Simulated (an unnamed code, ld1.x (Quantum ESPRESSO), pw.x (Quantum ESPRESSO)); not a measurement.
## Equation-of-state test of one ultrasoft potential (lithium)

```
Element                 : lithium
Generator               : ld1.x (Quantum ESPRESSO) 7.5
Type                    : ultrasoft
Functional              : LDA (PW92)
Relativity              : scalar-relativistic
Frozen core             : none
Valence charge          : 3
Reference configuration : 1s2 2s1 2p0
Partial waves           : 1s (bound): rcut 0.90, rcutus 1.10 bohr; 2s (bound): rcut 0.90, rcutus 1.10 bohr; 2p (bound, empty): rcut 3.90, rcutus 4.35 bohr; 2p channel at 4.7 Ry: rcut 3.90, rcutus 4.35 bohr; 3d channel at 0.4 Ry: rcut 3.96, rcutus 4.20 bohr
Local potential         : all-electron potential smoothed inside 3.25 bohr (lloc = -1)
Core correction         : none
Augmentation charge     : PSQ, inside the norm-conserving radii
```

Atomic tests: cutoffs needed: 45 Ry and 70 Ry (the cutoffs (Ry, on a coarse ladder) from which the occupation-weighted sum of valence levels, in a spherical-Bessel basis at the reference potential, stays within 10 and 1 mRy of its value at 400 Ry); ghost test: no extra level below or beside the all-electron valence levels (s, p, d, f tested) (spherical-Bessel basis up to 400 Ry, 20 bohr box); configuration tests: 1 of 6 tests not solved or not reliable.

Crystal test: bcc Li in pw.x 7.5, no spin, 14³ k-points, Fermi–Dirac smearing 0.01 Ry, cutoffs 85/720 Ry. The lattice is a test structure that the element need not adopt, and mesh and smearing are coarse.

pw.x input:

```
&control
  calculation='scf', prefix='x', pseudo_dir='./', outdir='./tmp', tstress=.true., disk_io='low'
/
&system
  ibrav=0, nat=1, ntyp=1, ecutwfc=85, ecutrho=720, nbnd=8,
  occupations='smearing', smearing='fd', degauss=0.01
/
&electrons
  conv_thr=1e-09, mixing_beta=0.4, electron_maxstep=70
/
ATOMIC_SPECIES
Li 1.0 Li.UPF
CELL_PARAMETERS angstrom
  -1.68354952 1.68354952 1.68354952
  1.68354952 -1.68354952 1.68354952
  1.68354952 1.68354952 -1.68354952
ATOMIC_POSITIONS crystal
Li 0.0000 0.0000 0.0000
K_POINTS automatic
14 14 14 0 0 0
```

```bash
pw.x < Li.scf.in > Li.scf.out
```

**Question.** How does the run end?

**Answer.** Failed (cdiaghg: S matrix not positive definite). The largest radius (4.35 bohr) exceeds half the bond length (2.76 bohr), so the spheres overlap, which is one possible source of error among others. Atomic configuration tests: 1 of 6 tests not solved or not reliable. The log shows:

```
Message from routine setup:
     using ibrav=0 with symmetry is DISCOURAGED, use correct ibrav instead
     lattice parameter (alat)  =       5.5104  a.u.
     unit-cell volume          =     128.8055 (a.u.)^3
     number of electrons       =         3.00
     number of Kohn-Sham states=            8
     kinetic-energy cutoff     =      85.0000  Ry
     charge density cutoff     =     720.0000  Ry
     scf convergence threshold =      1.0E-09
     Exchange-correlation= PW
     number of k points=   104  Fermi-Dirac smearing, width (Ry)=  0.0100
     iteration #  1     ecut=    85.00 Ry     beta= 0.40
     Error in routine cdiaghg (24):
     S matrix not positive definite
```
